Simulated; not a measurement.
Computed with DFT PBE, scalar-relativistic, plane waves, PAW. All cells share a 420 eV cutoff and Γ-centred k meshes spaced at most about 0.3 Å⁻¹ (about 0.25 or finer for metals, 2π included). No spin polarisation.

Temperature and zero-point effects are left out.

Compare these two cells of Cs₃TeP₃, each relaxed at this level.

A.

```cif
data_structure
_symmetry_space_group_name_H-M 'P-1'
_symmetry_Int_Tables_number 2
_cell_length_a 6.3312
_cell_length_b 6.7964
_cell_length_c 7.7375
_cell_angle_alpha 90.286
_cell_angle_beta 109.363
_cell_angle_gamma 94.951
_cell_volume 312.74
loop_
_atom_site_label
_atom_site_type_symbol
_atom_site_symmetry_multiplicity
_atom_site_Wyckoff_symbol
_atom_site_fract_x
_atom_site_fract_y
_atom_site_fract_z
_atom_site_occupancy
Cs1 Cs 2 i 0.88111 0.46672 0.72059 1
Cs2 Cs 1 d 0.50000 0.00000 0.00000 1
Te1 Te 1 b 0.00000 0.00000 0.50000 1
P1 P 2 i 0.59816 0.88705 0.53327 1
P2 P 1 e 0.50000 0.50000 0.00000 1
```

B.

```cif
data_structure
_symmetry_space_group_name_H-M 'P-62m'
_symmetry_Int_Tables_number 189
_cell_length_a 8.5336
_cell_length_b 8.5336
_cell_length_c 4.8076
_cell_angle_alpha 90.000
_cell_angle_beta 90.000
_cell_angle_gamma 120.000
_cell_volume 303.20
loop_
_atom_site_label
_atom_site_type_symbol
_atom_site_symmetry_multiplicity
_atom_site_Wyckoff_symbol
_atom_site_fract_x
_atom_site_fract_y
_atom_site_fract_z
_atom_site_occupancy
Cs1 Cs 3 g 0.61877 0.00000 0.50000 1
Te1 Te 1 a 0.00000 0.00000 0.00000 1
P1 P 3 f 0.27963 0.00000 0.00000 1
```

Problem. Which is lower in energy, and by how much?

Solution. A is lower, by 30 meV/atom. A has space group P-1 (No. 2), 44.7 Å³/atom and no gap on its mesh; B has space group P-62m (No. 189), 43.3 Å³/atom and a gap of 0.31 eV. Counting P or Te atoms around Cs (for each partner element, those within 1.25 times its shortest distance or 1.15 times the sum of covalent radii, where it is the nearest in units of that sum or under 1.3; a slash parts the counts of unlike sites), A has Cs 7/8 and B has Cs 8. A holds P–P pairs (shortest 2.02 Å); in B the shortest P–P distance is 4.13 Å. The lower one is the more open, so pressure narrows the difference. In A, around Cs on a site of symmetry 1 lie 4 P at 3.56–3.78 Å, 1 Te at 3.84 Å, 2 Cs at 4.09–4.17 Å, 1 Te at 4.13 Å and 1 P at 4.22 Å; around Te lie 2 P at 2.69 Å, 2 Cs at 3.84 Å, 2 P at 3.85 Å and 4 Cs at 4.11–4.13 Å; around P on a site of symmetry 1 lie 1 P at 2.02 Å, 1 Te at 2.69 Å, 2 Cs at 3.56–3.69 Å, 1 Te at 3.85 Å and 3 Cs at 3.94–4.22 Å; 2 more sites not described. In B, Cs has 6 P at 3.76–3.78 Å, 2 Te at 4.04 Å and 6 Cs at 4.61–4.81 Å; Te has 3 P at 2.39 Å and 6 Cs at 4.04 Å; P has 1 Te at 2.39 Å and 6 Cs at 3.76–3.78 Å. Both come from invented guesses. The lowest form computed isn't among them: it has space group P3m1 (No. 156), 45.0 Å³/atom and lies 260 meV/atom below the best shown.

Spin–orbit coupling, which can matter for Te, is left out. Kohn–Sham gaps at this level usually fall short of measured ones. The missing spin–orbit coupling can work the other way here. Cells relaxed within their symmetry can be saddle points. Some structure types and database cells were kept out of the candidates from the start, so a known form may be missing.
